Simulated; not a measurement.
**GdRe and its competing phases**

Method: DFT PBE, scalar-relativistic, plane waves, PAW. All cells share a 420 eV cutoff and Γ-centred k meshes spaced at most about 0.3 Å⁻¹ (about 0.25 or finer for metals, 2π included). Spin is collinear.

The zero of energy is the elements' standard structures at the same level; no fitted shifts are applied.

These are static total energies at zero pressure. These runs have no spin–orbit coupling, which can matter for Re. The 4f shell of Gd is treated without a Hubbard U, which places its levels poorly. The magnetic state reached may not be the lowest.

The only competitors are the elements: no database compound of this system was among the rivals.

The candidate was reached from: WC type (P-6m2).

```cif
data_structure
_symmetry_space_group_name_H-M 'P-6m2'
_symmetry_Int_Tables_number 187
_cell_length_a 3.1519
_cell_length_b 3.1519
_cell_length_c 4.7420
_cell_angle_alpha 90.000
_cell_angle_beta 90.000
_cell_angle_gamma 120.000
_cell_volume 40.80
loop_
_atom_site_label
_atom_site_type_symbol
_atom_site_symmetry_multiplicity
_atom_site_Wyckoff_symbol
_atom_site_fract_x
_atom_site_fract_y
_atom_site_fract_z
_atom_site_occupancy
Gd1 Gd 1 f 0.66667 0.33333 0.50000 1
Re1 Re 1 a 0.00000 0.00000 0.00000 1
```

**Question.** Is it stable, and against what?

**Answer.** Not stable. Its formation energy is 0.797 eV/atom. The lowest competing mixture at this composition is this:

```csv
phase,space group,source,share of atoms,ΔE_f (eV/atom)
Gd,-,element,0.5000,0.000
Re,-,element,0.5000,-0.0017
```

The lowest database cell of Re (-0.0017) lies slightly below the reference, hence the non-zero entry.

The mixture lies at -0.001 eV/atom, and the candidate lies 0.80 eV/atom above it. The candidate matches no cell in the subsets of the Crystallography Open Database and the Materials Project at hand. The margin is far too high for a likely synthesis. It carries opposed, unequal moments (Gd +7.0, Re -0.5 μB) on the magnetic atoms; signs in the order of the file + −.
